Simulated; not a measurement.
input.yaml

```yaml
crystal:
  lattice:
    - [0.0, 1.5764886866, 1.5764886866]
    - [1.5764886866, 0.0, 1.5764886866]
    - [1.5764886866, 1.5764886866, 0.0]
  atoms:
    - { symbol: C, position: [0.0, 0.0, 0.0] }
hamiltonian:
  xc: pbesol
  pseudopotentials:
    kind: paw
    paw:
      C: "pseudopotentials/C.paw"
basis:
  ecutwfc: 420
  fft_grid_basis: typed
kpoints:
  mp_grid: { grid: [20, 20, 20], shift: [0, 0, 0] }
magnetization:
  spin_polarized: false
scf:
  occupations: { method: fermi_dirac, width: 0.1 }
  lower_state_search: "off"
output:
  stress: true
```

Output

```
Warning: the record states the generating functional pbe (its physics header spells it `PBE`), which answers neither for hamiltonian.xc's functional nor for the pbesol family's — results may be inconsistent (PPs are generated against a specific XC)
Engine: dft, aarch64-unknown-linux-gnu
Pseudopotentials: kind: paw
Pseudopotential: C, paw, valence charge 4, recommended cutoff 420 eV (normal) 
Functional definition: PBEsol
  exchange = pbesol_x
  correlation = pbesol_c
Crystal: 1 atoms, lattice volume = 7.836 Å³
Basis set: ecut = 420 eV, 169 PW (Γ)
Bands: 6, of which v1, the nominal top of the filled ones, is band 2 counted from 1 (1 counted from 0)
Symmetry: 48 space group operations
Space group: Fm-3m (ITA 225), of the structure as read, at distance tolerance 2.0e-5 Å
k-points: 256 of 8000
Non-local potential: C, projectors of the file, l = 0: 2, l = 1: 2, l = 2: 1
PAW form: soft (Blöchl's): semilocal exchange-correlation on the pseudo side does not see the compensation charge
PAW frozen core: C, regenerated for the run's functional, and the local potential with it (the file was generated under x = pbe(κ = 0.804, μ = 0.2195149727645171), c = pbe(β = 0.06672455060314922))
PAW one-centre angular grid: C, 110 points (default); XC on 64 Gauss nodes
Initial density: superposition of atomic densities (neutral atoms: chi_scale 0, normalization atom), corrected by the library's trained network
Initial wavefunctions: pseudopotential atomic-orbital guess
Functional: x = pbesol(κ = 0.804, μ = 0.12345679012345678), c = pbesol(β = 0.046)
SCF iter   1: F=—  HF=-242.181488 eV  |F-HF|=—  |Δ(HF+E_count)|=         —  Δρ=5.28e-3  dr2=1.34e-3  ethr=1.77e-3  ⟨swp⟩=5.0  Hψ=11691  notcnv=0
SCF iter   2: F=—  HF=-242.180710 eV  |F-HF|=—  |Δ(HF+E_count)|=   7.77e-4  Δρ=2.77e-3  dr2=3.77e-4  ethr=3.34e-5  ⟨swp⟩=1.0  Hψ=3584  notcnv=0
SCF iter   3: F=—  HF=-242.180607 eV  |F-HF|=—  |Δ(HF+E_count)|=   1.03e-4  Δρ=1.00e-3  dr2=5.23e-5  ethr=9.43e-6  ⟨swp⟩=2.1  Hψ=1993  notcnv=0
SCF iter   4: F=—  HF=-242.180587 eV  |F-HF|=—  |Δ(HF+E_count)|=   2.05e-5  Δρ=2.68e-4  dr2=3.73e-6  ethr=1.31e-6  ⟨swp⟩=2.0  Hψ=1938  notcnv=0
iter 5 did not close the SCF: its close was put off for the readings that it lacked (scf_convergence_deferred on its scf_iter line)
SCF iter   5: F=-242.180585 eV  HF=-242.180585 eV  |F-HF|=4.49e-8  |Δ(HF+E_count)|=   1.54e-6  Δρ=3.95e-5  dr2=8.12e-8  ethr=9.32e-8  ⟨swp⟩=2.0  Hψ=1977  notcnv=0
SCF iter   6: F=-242.180585 eV  HF=-242.180585 eV  |F-HF|=5.90e-10  |Δ(HF+E_count)|=   3.37e-8  Δρ=4.54e-6  dr2=1.08e-9  ethr=2.03e-9  ⟨swp⟩=2.0  Hψ=4673  notcnv=0
SCF 1 converged in 6 iterations: F = -242.180585 eV  dr2 = 1.08e-9
SCF converged after 6 iterations
Free energy (F): -242.180585 eV
Harris-Foulkes:  -242.180585 eV  (|F-HF|=5.90e-10)
Internal energy: -242.167338 eV  (E = F + TS)
E sigma→0 (E₀):  -242.173962 eV
Entropy (-TS):   -0.013247 eV (-13.247 meV/atom)
Fermi energy:    9.246599 eV
--- Per-component energies (eV) ---
  E_band       = 9.776008
  E_kinetic    = 75.259388
  E_local      = -46.263261  (includes V_loc(G=0)·N_el)
  E_nonlocal   = 28.596256
  E_hartree    = 6.066046
  E_xc         = -45.244131
  E_vxc        = -56.067376  (∫ρ·V_xc dr)
  E_paw        = -93.090241  (= ΣΔE_a)
  E_vpaw       = -3.880953  (= ΣTr[D̂ρ^β])
  E_aug_tail   = 0.000000  (compensation charges beyond the density's cutoff)
  E_ewald      = -167.512495
  E_core_change = 0.021101  (= ΣΔE_core)
  E_smearing   = -0.013247  (= −TS)
  E_closure    = 0.000000  (closes the sum)
  Σ components = -242.180585   (vs F -242.180585, Δ=0.00e0)
--- Stress (GPa, compression-positive) ---
      -16.042370      -0.000000       0.000000
       -0.000000     -16.042370      -0.000000
        0.000000       0.000000     -16.042370
  P = ⅓ Tr σ = -16.0424 GPa (-160.424 kbar)
```

Timing: the PBEsol equation of state behind this needed 0.55 s of wall time on 2 threads (processor not recorded). The program was a development build.
